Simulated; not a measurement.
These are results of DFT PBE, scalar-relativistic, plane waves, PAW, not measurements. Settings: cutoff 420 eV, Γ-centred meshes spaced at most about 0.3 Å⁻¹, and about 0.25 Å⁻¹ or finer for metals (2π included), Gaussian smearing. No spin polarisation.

All energies are static (0 K, no zero-point motion).

Compare these two cells of Sn₂Sb₂Te, each relaxed at this level.

A.

```yaml
crystal:
  lattice:
    - [5.50096, 0.00000, 0.00000]
    - [-2.75048, 4.76397, 0.00000]
    - [0.00000, 0.00000, 6.22118]
  atoms:
    - { symbol: Sn, position: [0.33333, 0.66667, 0.50000] }
    - { symbol: Sn, position: [0.66667, 0.33333, 0.50000] }
    - { symbol: Sb, position: [0.33333, 0.66667, 0.00000] }
    - { symbol: Sb, position: [0.66667, 0.33333, 0.00000] }
    - { symbol: Te, position: [0.00000, 0.00000, 0.50000] }
```

B.

```yaml
crystal:
  lattice:
    - [4.33688, 0.00000, 0.00000]
    - [-2.16844, 3.75584, 0.00000]
    - [0.00000, 0.00000, 9.46871]
  atoms:
    - { symbol: Sn, position: [0.33333, 0.66667, 0.60585] }
    - { symbol: Sn, position: [0.66667, 0.33333, 0.39415] }
    - { symbol: Sb, position: [0.33333, 0.66667, 0.20991] }
    - { symbol: Sb, position: [0.66667, 0.33333, 0.79009] }
    - { symbol: Te, position: [0.00000, 0.00000, 0.00000] }
```

Problem. Which form is favoured at zero pressure, and by what margin per atom?

Solution. B is lower, by 38 meV/atom. A has space group P6/mmm (No. 191), 32.6 Å³/atom and no gap on its mesh; B has space group P-3m1 (No. 164), 30.8 Å³/atom and no gap. Counting Sb or Te atoms around Sn (for each partner element, those within 1.25 times its shortest distance or 1.15 times the sum of covalent radii, where it is the nearest in units of that sum or under 1.3; a plus sign parts groups by distance over the sum of covalent radii), A has Sn 5 and B has Sn 3+1. The denser one is the lower, and pressure would at first widen the difference. Even the lower one lies +0.06 eV/atom against the reference forms of the elements (uncorrected), so neither is stable at this level. In A, Sn is surrounded by 2 Sb at 3.11 Å, 3 Sn at 3.18 Å and 3 Te at 3.18 Å; Sb has 2 Sn at 3.11 Å and 3 Sb at 3.18 Å; Te is surrounded by 6 Sn at 3.18 Å. In B, around Sn lie 3 Sb at 3.05 Å, 3 Sn at 3.21 Å and 1 Sb at 3.75 Å; around Sb lie 3 Sn at 3.05 Å and 3 Te at 3.20 Å; Te is surrounded by 6 Sb at 3.20 Å. Both come from invented guesses. The lowest form computed isn't among them: it has space group Fmm2 (No. 42), 32.0 Å³/atom and lies 25 meV/atom below the best shown.

These runs have no spin–orbit coupling, which can matter for Sb and Te. Cells relaxed within their symmetry can be saddle points. Some candidate types were left out of the draw beforehand, so a known form may be missing.
